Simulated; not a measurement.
An input:

```yaml
crystal:
  lattice:
    - [3.0099038987, 0.0, 0.0]
    - [-1.5049519494, 2.6066532392, 0.0]
    - [0.0, 0.0, 4.7519223908]
  atoms:
    - { symbol: Ga, position: [0.3333333333, 0.6666666667, 0.25] }
    - { symbol: Ga, position: [0.6666666667, 0.3333333333, 0.75] }
hamiltonian:
  xc: lda
  pseudopotentials:
    kind: paw
    paw:
      Ga: "pseudopotentials/Ga.paw"
basis:
  ecutwfc: 420
  fft_grid_basis: typed
kpoints:
  mp_grid: { grid: [14, 14, 8], shift: [0, 0, 0] }
magnetization:
  spin_polarized: false
scf:
  occupations: { method: fermi_dirac, width: 0.1 }
  lower_state_search: "off"
output:
  stress: true
  write_density: true
  write_potential: true
  elf: true
  volumetric_format: npy
```

and its output:

```
Warning: the record states the generating functional pbe (its physics header spells it `PBE`), which answers neither for hamiltonian.xc's functional nor for the lda family's — results may be inconsistent (PPs are generated against a specific XC)
Engine: dft, x86_64-unknown-linux-gnu
Pseudopotentials: kind: paw
Pseudopotential: Ga, paw, valence charge 13, recommended cutoff 420 eV (normal) 
Functional definition: SPW92
  exchange = slater_x
  correlation = pw_c
Crystal: 2 atoms, lattice volume = 37.283 Å³
Basis set: ecut = 420 eV, 711 PW (Γ)
Bands: 17, of which v1, the nominal top of the filled ones, is band 13 counted from 1 (12 counted from 0)
Symmetry: 24 space group operations
Space group: P63/mmc (ITA 194), of the structure as read, at distance tolerance 3.3e-5 Å
k-points: 120 of 1568
Non-local potential: Ga, projectors of the file, l = 0: 2, l = 1: 2, l = 2: 3, l = 3: 1
PAW form: soft (Blöchl's): semilocal exchange-correlation on the pseudo side does not see the compensation charge
PAW frozen core: Ga, regenerated for the run's functional, and the local potential with it (the file was generated under x = pbe(κ = 0.804, μ = 0.2195149727645171), c = pbe(β = 0.06672455060314922))
PAW one-centre angular grid: Ga, 590 points (default); XC on 64 Gauss nodes
Initial density: superposition of atomic densities (neutral atoms: chi_scale 0, normalization atom), corrected by the library's trained network
Initial wavefunctions: pseudopotential atomic-orbital guess
Functional: x = slater, c = lda
SCF iter   1: F=—  HF=-7413.811494 eV  |F-HF|=—  |Δ(HF+E_count)|=         —  Δρ=5.35e-3  dr2=4.46e-3  ethr=1.77e-3  ⟨swp⟩=5.1  Hψ=9647  notcnv=0
SCF iter   2: F=—  HF=-7413.809801 eV  |F-HF|=—  |Δ(HF+E_count)|=   1.69e-3  Δρ=2.93e-3  dr2=1.75e-3  ethr=1.72e-5  ⟨swp⟩=1.7  Hψ=3820  notcnv=0
SCF iter   3: F=—  HF=-7413.809366 eV  |F-HF|=—  |Δ(HF+E_count)|=   4.35e-4  Δρ=6.90e-4  dr2=8.03e-5  ethr=6.73e-6  ⟨swp⟩=2.2  Hψ=2667  notcnv=0
SCF iter   4: F=—  HF=-7413.809286 eV  |F-HF|=—  |Δ(HF+E_count)|=   8.06e-5  Δρ=2.63e-4  dr2=1.00e-5  ethr=3.09e-7  ⟨swp⟩=2.0  Hψ=3596  notcnv=0
SCF iter   5: F=—  HF=-7413.809279 eV  |F-HF|=—  |Δ(HF+E_count)|=   6.86e-6  Δρ=2.39e-5  dr2=1.14e-7  ethr=3.86e-8  ⟨swp⟩=2.0  Hψ=3564  notcnv=0
SCF iter   6: F=-7413.809279 eV  HF=-7413.809279 eV  |F-HF|=5.28e-8  |Δ(HF+E_count)|=   1.26e-8  Δρ=1.08e-5  dr2=2.37e-8  ethr=3.85e-10  ⟨swp⟩=7.6  Hψ=12640  notcnv=0
SCF 1 converged in 6 iterations: F = -7413.809279 eV  dr2 = 2.37e-8
SCF converged after 6 iterations
Free energy (F): -7413.809279 eV
Harris-Foulkes:  -7413.809279 eV  (|F-HF|=5.28e-8)
Internal energy: -7413.781975 eV  (E = F + TS)
E sigma→0 (E₀):  -7413.795627 eV
Entropy (-TS):   -0.027303 eV (-13.652 meV/atom)
Fermi energy:    9.554726 eV
--- Per-component energies (eV) ---
  E_band       = -76.692812
  E_kinetic    = 230.375923
  E_local      = -3554.573141  (includes V_loc(G=0)·N_el)
  E_nonlocal   = 847.420559
  E_hartree    = 1666.368302
  E_xc         = -138.606446
  E_vxc        = -118.018707  (∫ρ·V_xc dr)
  E_paw        = -3817.919481  (= ΣΔE_a)
  E_vpaw       = -814.645363  (= ΣTr[D̂ρ^β])
  E_aug_tail   = -0.000248  (compensation charges beyond the density's cutoff)
  E_ewald      = -2650.304402
  E_core_change = 3.456960  (= ΣΔE_core)
  E_smearing   = -0.027303  (= −TS)
  E_closure    = -0.000000  (closes the sum)
  Σ components = -7413.809279   (vs F -7413.809279, Δ=0.00e0)
--- Stress (GPa, compression-positive) ---
       -3.958393       0.000000       0.000000
        0.000000      -3.958393       0.000000
        0.000000       0.000000      -3.765939
  P = ⅓ Tr σ = -3.8942 GPa (-38.942 kbar)
--- Band table (eV; the first three rows and the last of 120) ---
  k-point 0: bands = ["-5.5042", "-5.4085", "-5.4085", "-5.4073", "-5.3829", "-5.3829", "-5.3596", "-5.3596", "-5.2050", "-5.2050", "-1.6102", "4.9281", "5.7057", "18.6846", "18.6846", "20.7620", "20.7620"]
  k-point 1: bands = ["-5.4991", "-5.4172", "-5.4172", "-5.4089", "-5.3874", "-5.3874", "-5.3441", "-5.3441", "-5.2073", "-5.2073", "-1.5047", "3.6524", "7.1859", "18.7756", "18.7756", "20.7476", "20.7476"]
  k-point 2: bands = ["-5.4851", "-5.4279", "-5.4279", "-5.4148", "-5.3991", "-5.3991", "-5.3139", "-5.3139", "-5.2153", "-5.2153", "-1.1866", "2.2630", "9.1871", "18.8778", "19.0406", "19.0406", "20.6557"]
  k-point 119: bands = ["-5.4839", "-5.4839", "-5.3880", "-5.3880", "-5.3439", "-5.3439", "-5.3012", "-5.3012", "-5.1989", "-5.1989", "6.4878", "6.4878", "7.6291", "7.6291", "9.3602", "9.3602", "18.7196"]
```

Launched by

```sh
dft run input.yaml --threads 2 --pin off --max-ram 5120MiB --backend cpu --events-out ev --progress --plain --runs-dir out
```

On 2 threads of Intel(R) Xeon(R) Platinum 8375C CPU @ 2.90GHz (Ice Lake) (shared host) this took about 2.5 s of wall time and 4.5 s of CPU time.
